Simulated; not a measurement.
## A series in volume per atom on Re

Results calculated with a development build, not measured. Equation of state of a cubic crystal from periodic Kohn-Sham density functional theory without spin; pressure corrected for the finite basis.

Cell of the first row (space group Fm-3m, No. 225):
```
cell vectors (Å)
   0.0000     1.9182     1.9182
   1.9182     0.0000     1.9182
   1.9182     1.9182     0.0000
atoms (fractions of the cell vectors)
Re  0.00000  0.00000  0.00000
```

Settings of every row: formula Re; structure type fcc; functional PBE; spin treatment none; k mesh 24x24x24; occupation method fermi-dirac; occupation width 0.061225619 eV; wave cutoff 700 eV; datasets soft-1 PAW; density cutoff ratio 4.

Limits: a cubic model structure, not a phase known at ambient conditions; the SCF threshold is loose for a stress in some rows; no spin-orbit coupling, which can matter with elements this heavy.

| row | volume per atom (Å³) | energy above lowest point (meV/atom) | pressure (GPa) |
| --- | --- | --- | --- |
| 1 | 14.117 | 66.19 | 25.244 |
| 2 | 14.417 | ? | ? |
| 3 | 14.718 | 6.4 | 7.295 |
| 4 | 15.018 | 0 | -0.329 |
| 5 | 15.319 | 7.15 | -7.172 |

Question: what energy above lowest point and pressure should row 2 give?

Worked fit of energy above lowest point. Take u = (V_r/V)^(2/3) − 1 with V_r = 14.868 Å³ an atom, which is twice the finite (Eulerian) strain; such expansions in the strain, on which the Birch-Murnaghan equation of state is built, carry the rest volume and the bulk modulus. The shown rows have u = 0.03516, 0.00678, -0.00667, -0.01972. Least squares give energy above lowest point = 1.411 + 475.2 × u + 38882.4 × u² meV/atom; a straight line predicts inner rows, each left out in turn, worse (root mean square 18 against 0.058 meV/atom). The rows lie off it by 0.00, -0.02, 0.03, -0.01. Its lowest point lies at u = -0.0061, or V = 15.01 Å³ an atom, and the curvature there gives the bulk modulus at fixed shape and fractions, B = (4/9)(1 + u)² E″(u)/V = 365 GPa. The withheld row has u = 0.02075, so the fit gives 1.411 + 475.2 × (0.02075) + 38882.4 × (0.02075)² = 28.01 meV/atom.

The calculation gave 27.89 meV/atom. The fit lies 0.12 meV/atom (0.18 % of the column's range) above it; its largest miss of a shown row is 0.03 meV/atom.

Worked fit of pressure. Take u = (V_r/V)^(2/3) − 1 with V_r = 14.868 Å³ an atom, which is twice the finite (Eulerian) strain; such expansions in the strain, on which the Birch-Murnaghan equation of state is built, carry the rest volume and the bulk modulus. The shown rows have u = 0.03516, 0.00678, -0.00667, -0.01972. Least squares give pressure = 3.3808 + 566.319 × u + 1578.76 × u² GPa; a straight line predicts inner rows, each left out in turn, worse (root mean square 0.73 against 0.0055 GPa). The rows lie off it by 0.000, 0.002, -0.003, 0.001. The pressure vanishes at u = -0.0061, or V = 15 Å³ an atom, and there the bulk modulus at fixed shape and fractions is B = −V dP/dV = (2/3)(1 + u) dP/du = 363 GPa. The withheld row has u = 0.02075, so the fit gives 3.3808 + 566.319 × (0.02075) + 1578.76 × (0.02075)² = 15.812 GPa.

The calculation gave 15.785 GPa. The fit lies 0.027 GPa (0.083 % of the column's range) above it; its largest miss of a shown row is 0.003 GPa.
